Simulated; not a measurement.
An ordered 4-atom cell of Al2SbP on the wurtzite lattice (P3m1) at its r2SCAN geometry. The base run uses HSE06 on a modest mesh; each further run changes one setting, sensibly or not. Doubtful ones may also carry a cap on iterations. All numbers are computed, and spin polarisation is off unless an edit sets a moment.

Base input:
```yaml
crystal:
  lattice:
    - [4.1040506851, 0.0, 0.0]
    - [-2.0520253426, 3.5542121517, 0.0]
    - [0.0, 0.0, 6.7835525351]
  atoms:
    - { symbol: P, position: [0.6666666667, 0.3333333333, 0.0015251256] }
    - { symbol: Sb, position: [0.3333333333, 0.6666666667, 0.4955651515] }
    - { symbol: Al, position: [0.6666666667, 0.3333333333, 0.65020414] }
    - { symbol: Al, position: [0.3333333333, 0.6666666667, 0.1027055829] }
kpoints:
  mp_grid: { grid: [6, 6, 2] }
hamiltonian:
  xc: hse06
scf:
  occupations: { method: fixed }
  n_extra_bands: 5
output:
  forces: true
  stress: true
  eigenvalues: true
```

Base results:
```
Basis set: ecut = 420 eV, 1943 PW (Γ)
Symmetry: 6 space group operations
Space group: P3m1 (ITA 156)
k-points: 14 of 72 (time reversal used)
Exchange kernel: α = 0.2500, screened, ω = 0.2079 Å⁻¹, Wigner–Seitz truncation, v(0) = 1034.5448 eV·Å³, q-mesh 6×6×2
hybrid SCF converged: 2 outer / 11 inner (+5 warm-up)
Free energy (F): -8322.212612 eV
Fermi energy:    6.071250 eV
--- Forces (eV/Å), atoms counted from 1 ---
  atom   1  P       0.00000      0.00000      0.03247
  atom   2  Sb      0.00000      0.00000      0.00119
  atom   3  Al      0.00000      0.00000    -0.03705
  atom   4  Al      0.00000      0.00000      0.00340
--- Stress (GPa, compression-positive) ---
       -0.265261       0.000000       0.000000
        0.000000      -0.265261       0.000000
        0.000000       0.000000      -0.236884
  P = ⅓ Tr σ = -0.2558 GPa (-2.558 kbar)
--- Band table (eV; the first three rows and the last of 14) ---
  k-point 0: bands = […, -0.7739, 3.7397, 3.7397, 5.0900, 6.0713, 6.0713, 7.0219, 9.1157, 9.5831, 9.5831, …]
  k-point 1: bands = […, 1.4875, 1.8394, 3.8232, 3.8232, 5.8528, 5.8528, 7.6499, 9.3877, 9.9198, 9.9198, …]
  k-point 2: bands = […, -0.5703, 2.3196, 3.3979, 4.2105, 4.8199, 5.6510, 8.0062, 9.2559, 9.9866, 10.1453, …]
  k-point 13: bands = […, -0.7772, -0.2458, 1.3170, 2.1584, 3.5235, 4.2633, 8.3907, 8.6235, 10.1908, 10.4073, …]
```
The gap over this mesh is 0.951 eV.

Command: `dft run input.yaml --threads 4 --pin off --max-ram 3686MiB --backend cpu --events-out ev --progress --plain --runs-dir out`. Wall time 20 s on 4 threads of Arm Neoverse V2 (shared host); peak host memory 1.6 GiB.

Question: The input is altered as follows. How does the run end?
```yaml
scf:
  occupations: { method: gaussian, width: 0.001 }
```

Answer: Energy, stress and gap stay within 1 meV an atom, 0.1 GPa and 0.005 eV of the base. The width is small against the gap, so it doesn't matter.

Question: These lines are set or replaced. What follows?
```yaml
hamiltonian:
  xc: { exchange: pbe, correlation: pbe, exx: { coeff: 0.5 } }
```

Answer: That is 50 % exact exchange, at all ranges, against HSE06's 25 % screened at 0.208 1/Å. The mean stress moves by -1.5 GPa and the gap on the mesh by +2.021 eV (to 2.972). Totals of different functionals aren't comparable.
Lines that differ from the base's log, and the results:
```
hybrid SCF converged: 3 outer / 17 inner (+5 warm-up)
Free energy (F): -8327.589655 eV
Fermi energy:    5.023239 eV
--- Forces (eV/Å), atoms counted from 1 ---
  atom   1  P       0.00000      0.00000    -0.00925
  atom   2  Sb      0.00000      0.00000      0.05707
  atom   3  Al      0.00000      0.00000    -0.08847
  atom   4  Al      0.00000      0.00000      0.04061
--- Stress (GPa, compression-positive) ---
       -1.777128       0.000000       0.000000
        0.000000      -1.777128       0.000000
        0.000000       0.000000      -1.784423
  P = ⅓ Tr σ = -1.7796 GPa (-17.796 kbar)
--- Band table (eV; the first three rows and the last of 14) ---
  k-point 0: bands = […, -2.6179, 2.4376, 2.4376, 3.9250, 5.0232, 5.0232, 7.9950, 10.2856, 10.6798, 10.6798, …]
  k-point 1: bands = […, -0.0577, 0.3789, 2.5313, 2.5313, 4.7799, 4.7799, 8.6814, 10.4283, 11.0753, 11.0753, …]
  k-point 2: bands = […, -2.3844, 0.8952, 2.0589, 3.0109, 3.6399, 4.5556, 9.0134, 10.3444, 11.1541, 11.3062, …]
  k-point 13: bands = […, -2.5835, -2.0360, -0.2626, 0.6523, 2.1672, 3.0295, 9.4143, 9.6332, 11.2069, 11.4862, …]
```

Question: Predict the outcome of this edit.
```yaml
hamiltonian:
  xc: { exchange: pbe, correlation: pbe, exx: { coeff: 0.4 } }
```

Answer: That is 40 % exact exchange, at all ranges, against HSE06's 25 % screened at 0.208 1/Å. The mean stress moves by -1.0 GPa and the gap on the mesh by +1.457 eV (to 2.408). Totals of different functionals aren't comparable.
```
hybrid SCF converged: 3 outer / 16 inner (+5 warm-up)
Free energy (F): -8325.305957 eV
Fermi energy:    5.317840 eV
--- Forces (eV/Å), atoms counted from 1 ---
  atom   1  P       0.00000      0.00000      0.00538
  atom   2  Sb      0.00000      0.00000      0.03607
  atom   3  Al      0.00000      0.00000    -0.06835
  atom   4  Al      0.00000      0.00000      0.02692
--- Stress (GPa, compression-positive) ---
       -1.232194       0.000000       0.000000
        0.000000      -1.232194       0.000000
        0.000000       0.000000      -1.224244
  P = ⅓ Tr σ = -1.2295 GPa (-12.295 kbar)
```

No spin-orbit coupling is included; it can move band edges with weight on the heavy atoms by tenths of an eV.

The program warns that its thresholds are loose for a hybrid's stress.

The meshes of the hybrids are coarse, so their gaps aren't converged to the digits shown.
